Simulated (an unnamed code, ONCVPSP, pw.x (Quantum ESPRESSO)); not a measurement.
pw.x on bcc Be: one setting changed

Potential: optimised norm-conserving Vanderbilt (ONCV), ONCVPSP 4.0.1, LDA (Perdew-Wang 92); core [He], reference 2s2; waves: 2s: rc 1.55 bohr, ncon 4, nbas 8, qcut 4.5 1/bohr, 2 projectors, debl 0.4 Ha; p scattering state at 0.24 Ha: rc 1.60 bohr, ncon 4, nbas 9, qcut 5.2 1/bohr, 2 projectors, debl 0.9 Ha; d scattering state at 0.33 Ha: rc 1.55 bohr, ncon 3, nbas 6, qcut 6.4 1/bohr, 1 projector; local part: polynomial inside 1.20 bohr (lpopt 5, dvloc0 4 Ha); core correction: Teter function, fcfact 3.25, rcfact 1.4. In the p channel the program set the typed energies aside and used 0.050, 0.950 Ha.

The reference run (k-mesh 18³, cutoffs 50/200 Ry, Fermi–Dirac 0.01 Ry, mixing_beta 0.4, conv_thr 1e-9, no spin) gives -1.35 GPa at 7.463 Å³/atom, where all-electron LAPW gives -0.13 GPa. This run, with its own iteration cap, changes input_dft to sla+noc, a wrong or extreme entry chosen on purpose.

```
&control
  calculation='scf', prefix='x', pseudo_dir='./', outdir='./tmp', tstress=.true., disk_io='none'
/
&system
  ibrav=0, nat=1, ntyp=1, ecutwfc=50, ecutrho=200, nbnd=8,
  occupations='smearing', smearing='fd', degauss=0.01, input_dft='sla+noc'
/
&electrons
  conv_thr=1e-09, mixing_beta=0.4, electron_maxstep=70
/
ATOMIC_SPECIES
Be 1.0 Be.UPF
CELL_PARAMETERS angstrom
  -1.23107492 1.23107492 1.23107492
  1.23107492 -1.23107492 1.23107492
  1.23107492 1.23107492 -1.23107492
ATOMIC_POSITIONS crystal
Be 0.0000 0.0000 0.0000
K_POINTS automatic
18 18 18 0 0 0
```

```bash
pw.x < Be.scf.in > Be.scf.out
```

Q: How does the run end?

A: It converges in 4 iterations; the free energy moves by +2.81 eV/atom and the pressure by +8.58 GPa. The functional is no longer that of the file, so the result is not meaningful.

```
Exchange-correlation= SLA+NOC
     Message from routine setup:
     using ibrav=0 with symmetry is DISCOURAGED, use correct ibrav instead
     lattice parameter (alat)  =       4.0294  a.u.
     unit-cell volume          =      50.3628 (a.u.)^3
     number of electrons       =         2.00
     number of Kohn-Sham states=            8
     kinetic-energy cutoff     =      50.0000  Ry
     charge density cutoff     =     200.0000  Ry
     scf convergence threshold =      1.0E-09
     Exchange-correlation= SLA+NOC
     number of k points=   195  Fermi-Dirac smearing, width (Ry)=  0.0100
     iteration #  1     ecut=    50.00 Ry     beta= 0.40
     total energy              =      -2.18810881 Ry
     estimated scf accuracy    <       0.00005641 Ry
     iteration #  2     ecut=    50.00 Ry     beta= 0.40
     total energy              =      -2.18815861 Ry
     estimated scf accuracy    <       0.00002055 Ry
     iteration #  3     ecut=    50.00 Ry     beta= 0.40
     total energy              =      -2.18815918 Ry
     estimated scf accuracy    <       0.00000001 Ry
     iteration #  4     ecut=    50.00 Ry     beta= 0.40
     the Fermi energy is    10.7725 ev
!    total energy              =      -2.18815920 Ry
     estimated scf accuracy    <          1.6E-10 Ry
     smearing contrib. (-TS)   =      -0.00055757 Ry
     The total energy is F=E-TS. E is the sum of the following terms:
     one-electron contribution =       2.07543884 Ry
     hartree contribution      =       0.00127342 Ry
     xc contribution           =      -1.13566689 Ry
     ewald contribution        =      -3.12864699 Ry
     convergence has been achieved in   4 iterations
          total   stress  (Ry/bohr**3)                   (kbar)     P=       72.26
     Message from routine punch:
     Nothing written, as per user request (disk_io='none')
```

The run took about 3.7 s on one core of a shared host (Intel(R) Xeon(R) Platinum 8488C, 192 threads, 744 GiB, load 56).

Quantum ESPRESSO was version 7.5.
